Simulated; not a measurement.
Structure search for Ta4N

Level of theory: DFT PBE, scalar-relativistic, plane waves, PAW. Settings: cutoff 420 eV, Γ-centred meshes spaced at most about 0.3 Å⁻¹, and about 0.25 Å⁻¹ or finer for metals (2π included), Gaussian smearing. No spin polarisation.

Formation energies are uncorrected and refer to the elements' standard structures at the same level (N₂ as a molecule).

These are static total energies at zero pressure. The comparison covers the computed candidates alone. These runs have no spin–orbit coupling, which can matter for Ta. A magnetic state wasn't ruled out in cells without spin, among them Pm-3m at 15.8 Å³/atom, P-43m, Im-3m, P6/mmm, F-43m and others.

Invented guesses were relaxed alike, and ends that match in structure were merged. ΔE counts from the first row. Coordination counts Ta atoms around N (those within 1.25 times the shortest such distance or 1.15 times the sum of covalent radii; a plus sign parts nearer from farther groups; the shortest distance is added where it is long for a bond). The ends were matched against large subsets of the Crystallography Open Database and the Materials Project, so a missing match doesn't prove that a structure is unreported.

```tsv
#	reached from	type and space group	atoms	Å³/atom	coordination	ΔE (meV/atom)	gap on mesh (eV)	in databases
1	Co4N type (Pm-3m)	Pm-3m (No. 221)	5	15.8	N 6	0	0.00	no match
2	SnI4 type (P-43m)	P-43m (No. 215)	5	17.1	N 4	315	0.00	no match
3	CrGa4 type (Im-3m)	Im-3m (No. 229)	5	16.6	N 8	1003	0.00	no match
4	random cell	P6/mmm (No. 191)	5	18.6	N 2+6	1215	0.00	no match
5	SO4 type (F-43m)	F-43m (No. 216)	5	31.7	N 4	2245	0.00	no match
6	Mn4N type (Pm-3m)	Pm-3m (No. 221)	5	23.1	N 12+8 from 3.4 Å	3235	0.00	no match
```

The lowest: Space group Pm-3m (No. 221), cubic, a = 4.291 Å. Ta on a site of symmetry 4/mmm has 2 N at 2.15 Å and 12 Ta at 3.03 Å; Ta on a site of symmetry m-3m is surrounded by 12 Ta at 3.03 Å; around N lie 6 Ta at 2.15 Å. Its energy over the elements is −0.43 eV/atom. It lies below the elements, which doesn't yet make it stable against other compounds or structures. An observed structure of this formula, if there is one, may be missing.

```yaml
crystal:
  lattice:
    - [4.29087, 0.00000, 0.00000]
    - [0.00000, 4.29087, 0.00000]
    - [0.00000, 0.00000, 4.29087]
  atoms:
    - { symbol: Ta, position: [0.50000, 0.00000, 0.00000] }
    - { symbol: Ta, position: [0.00000, 0.50000, 0.00000] }
    - { symbol: Ta, position: [0.00000, 0.00000, 0.50000] }
    - { symbol: Ta, position: [0.50000, 0.50000, 0.50000] }
    - { symbol: N, position: [0.00000, 0.00000, 0.00000] }
```

The second: Space group P-43m (No. 215), cubic, a = 4.402 Å. Ta has 1 N at 1.97 Å and 12 Ta at 3.01–3.21 Å; N is surrounded by 4 Ta at 1.97 Å. Counting Ta atoms around N, the first has N 6 and the second has N 4. Cells relaxed within their symmetry can be saddle points.

```
Ta N
1.0
     4.40215    0.00000    0.00000
     0.00000    4.40215    0.00000
     0.00000    0.00000    4.40215
Ta N
4 1
Direct
  0.25818 0.74182 0.74182
  0.74182 0.25818 0.74182
  0.74182 0.74182 0.25818
  0.25818 0.25818 0.25818
  0.00000 0.00000 0.00000
```

Some structure types and database cells were kept out of the candidates from the start, so a known form may be missing.

The two lowest structures share nearly the same face-centred cubic Ta lattice and differ mainly in which hole N fills. The 315 meV/atom between them is therefore essentially a site preference. The octahedral hole gives six Ta–N contacts at 2.15 Å, while the smaller tetrahedral one forces four contacts of 1.97 Å and swells the lattice. Octahedral N is also the rule in the known Ta-rich nitrides, where N 2p–Ta 5d bonding adds to the metal–metal bonding.

Coordination number alone doesn't order the list: both P-43m and F-43m have four Ta around N, but the latter is far more open and probably loses much of its Ta–Ta bonding. In the last row N sits on a metal site with no Ta within bonding distance, so its high energy reflects lost Ta–N bonds, perhaps raised further by forcing a nearly atomic N to be spin-paired.

Every candidate has only one N per cell, so orderings of N that need a larger cell remain untested.
